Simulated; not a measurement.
Relaxed sheet of BP (a trial structure of the honeycomb type), cell area A = 8.900 Å²:

```xyz
2
Lattice="3.2058 0.0000 0.0000 -1.6029 2.7763 0.0000 0.0000 0.0000 28.0000" Properties=species:S:1:pos:R:3 pbc="T T F"
B     0.0000    1.8509   14.0000
P     1.6029    0.9254   14.0000
```

These are results of DFT PBE+D3(BJ), scalar-relativistic, plane waves, PAW, not measurements. Cutoff 420 eV; k points 12×12×1 on the computed 2-atom cell (Γ-centred); Gaussian smearing, width 0.02 eV; no spin polarisation. The sheet is isolated along c (Coulomb cut-off).

Under strain along x with y held, atoms relaxed, stress positive in compression; ΔE is the free energy at this smearing, of which the stress is the derivative:

| strain (%) | σxx (N/m) | σyy (N/m) | ΔE (meV/cell) | thickness (Å) |
| --- | --- | --- | --- | --- |
| -2 | 3.089 | 0.879 | 16.92 | 0.000 |
| +2 | -2.802 | -0.747 | 15.84 | 0.000 |

Q: Which in-plane elastic constants follow from the stresses?

A: Central differences over Δε = 0.04 give C11 = 147.3 N/m from the stress along the strain and C12 = 40.6 N/m from the stress across it. The sheet is hexagonal, so C22 = C11: Poisson's ratio is C12/C11 = 0.28, Young's modulus (C11² − C12²)/C11 = 136 N/m and the shear modulus (C11 − C12)/2 = 53.3 N/m.

Q: Do the energies agree?

A: The second difference [ΔE(−ε) + ΔE(+ε)]/(A·ε²) = (16.92 + 15.84) meV/(8.900 Å² × 0.0004) × 16.02 N/m per eV/Å² = 147.4 N/m should equal C11 = 147.3 N/m; they differ by 0.1 %, so the two routes agree. The stress in compression and in tension differ in size because of the third-order constants.

Q: The gap on the k mesh is 0.862 eV at −2 %, 0.889 eV unstrained and 0.925 eV at +2 %. What is its slope?

A: On the stretched side 18 meV a percent, on the compressed side 14 meV a percent.

The BP sheet resists in-plane strain through its network of planar sp² σ bonds. It is softer than graphene or hexagonal BN, as expected from the longer B–P bond and the more diffuse valence orbitals of phosphorus. The larger stress in compression reflects bond anharmonicity: the restoring force rises faster as the bonds shorten than as they stretch.

The gap arises because B and P make the two sublattices inequivalent, splitting the π and π* states that would otherwise touch at K. Its increase from compression to tension suggests that strain alters the effective π-level offset, not merely the nearest-neighbour hopping. Uniaxial strain also moves the band extrema away from K, so a fixed mesh can miss them and overestimate the gap for either sign of strain; this may contribute to the unequal slopes. Zero thickness under compression doesn't establish resistance to buckling, since a perfectly flat starting sheet has no out-of-plane forces by symmetry.

Wall-clock times with 2 atoms in the input, where recorded: PBE+D3(BJ) cell relaxation, 6.7 s on one thread of AMD EPYC 9R45 (Zen 5); PBE+D3(BJ) relaxation (3 runs), 33 to 37 s each on one thread of Intel Xeon Platinum 8488C (Sapphire Rapids). Launch command: `dft run input.yaml --threads 1 --pin off --max-ram 2560MiB --backend cpu --events-out ev --progress --plain --runs-dir out`. The times give a sense of scale, and aren't a controlled comparison. The hosts were shared, so the times are rough. The program was a development build.
